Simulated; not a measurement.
## What DFT gives for BeH2O2

```
Be O H
1.0
     2.79373    0.00000    0.00000
     1.39686   -5.02086    0.00000
     0.00000    0.00000   -4.98285
Be O H
2 4 4
Direct
  0.18200 0.63600 0.75000
  0.81800 0.36400 0.25000
  0.55830 0.88340 0.74660
  0.44170 0.11660 0.24660
  0.79940 0.40120 0.80330
  0.20060 0.59880 0.30330
  0.50580 0.98840 0.58820
  0.49420 0.01160 0.08820
  0.90010 0.19980 0.80860
  0.09990 0.80020 0.30860
```

The numbers come from plane-wave PAW DFT: PBE, no spin polarisation, 420 eV, 8×8×5 Γ-centred k points, fermi-dirac occupations (width 0.1 eV). Nothing was relaxed.

**Question.** Is the cell too large or too small?

**Answer.** The pressure is -12.4 GPa (compression positive), so with the atoms held at these fractions the cell would first shrink; the forces are large, so a full relaxation may end otherwise. The principal stresses -20.0, -18.4, 1.3 GPa differ, so its shape would change too.

**Question.** Which atom feels the largest force, and which way?

**Answer.** The largest is on O3 (and as large on other atoms): 3.24 eV/Å, components (0.00, 2.60, -1.93). It makes 160° with the line to a nearest neighbour, H7 at 0.95 Å, pointing away from it.

**Question.** Is it stable against the elements?

**Answer.** -1.36 eV an atom against the elements' usual phases (free molecules for gases, crystals otherwise, with no correction for O₂ or N₂), so it is bound against them; other compounds may still compete. Relaxing would lower it.

**Question.** What is the character of the valence top and the conduction bottom?

**Answer.** Within 0.7 eV of the edges, the states project mainly on O p (98 %) below the gap and on O s (33 %), Be s (32 %) and H s (26 %) above it.

**Question.** What is the band gap?

**Answer.** The gap is 4.56 eV, indirect (the least direct gap found is 4.68 eV).

Origin: a known structure type with other elements, at an estimated volume, so it need not be a known compound. Caveats: atoms or cell far from equilibrium.

Time and hardware: the run behind this (10 atoms in its input) took 8.7 s of wall time on one thread (processor not recorded). The program was a development build.
